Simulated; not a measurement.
Computed with DFT PBE, scalar-relativistic, plane waves, PAW. All cells share a 420 eV cutoff and Γ-centred k meshes spaced at most about 0.3 Å⁻¹ (about 0.25 or finer for metals, 2π included). No spin polarisation in the final relaxations.

Temperature and zero-point effects are left out.

Two relaxed structures of TiMo:

A.

```yaml
crystal:
  lattice:
    - [3.16491, 0.00000, 0.00000]
    - [0.00000, 3.16491, 0.00000]
    - [0.00000, 0.00000, 3.16491]
  atoms:
    - { symbol: Ti, position: [0.50000, 0.50000, 0.50000] }
    - { symbol: Mo, position: [0.00000, 0.00000, 0.00000] }
```

B.

```yaml
crystal:
  lattice:
    - [2.64389, 0.00000, 0.00000]
    - [0.00000, 2.64389, 0.00000]
    - [0.00000, 0.00000, 4.65626]
  atoms:
    - { symbol: Ti, position: [0.50000, 0.50000, 0.50000] }
    - { symbol: Mo, position: [0.00000, 0.00000, 0.00000] }
```

Question: Which form is favoured at zero pressure, and by what margin per atom?

Answer: A is lower, by 125 meV/atom. A has the caesium chloride type, space group Pm-3m (No. 221), 15.9 Å³/atom and no gap on its mesh; B has space group P4/mmm (No. 123), 16.3 Å³/atom and no gap. Counting all near atoms (those within 1.25 times the shortest distance at each site; a plus sign parts nearer from farther groups), A has Ti 8+6, Mo 8+6 and B has Ti 4+8, Mo 4+8. In A, Ti has 8 Mo at 2.74 Å and 6 Ti at 3.16 Å; around Mo lie 8 Ti at 2.74 Å and 6 Mo at 3.16 Å. In B, Ti is surrounded by 4 Ti at 2.64 Å and 8 Mo at 2.99 Å; around Mo lie 4 Mo at 2.64 Å and 8 Ti at 2.99 Å. Both come from invented guesses.

Cells relaxed within their symmetry can be saddle points.

Run times: of two of the runs behind this (PBE cell relaxation; inputs of 2 atoms), the shorter needed 25 s of wall time and the longer 59 s, on one thread of Intel Xeon at 2.7 GHz. Launch command: `dft run input.yaml --threads 1 --pin off --max-ram 2560MiB --backend cpu --events-out ev --progress --plain --runs-dir out`. The hosts were shared, so the times are rough. The program was a development build.
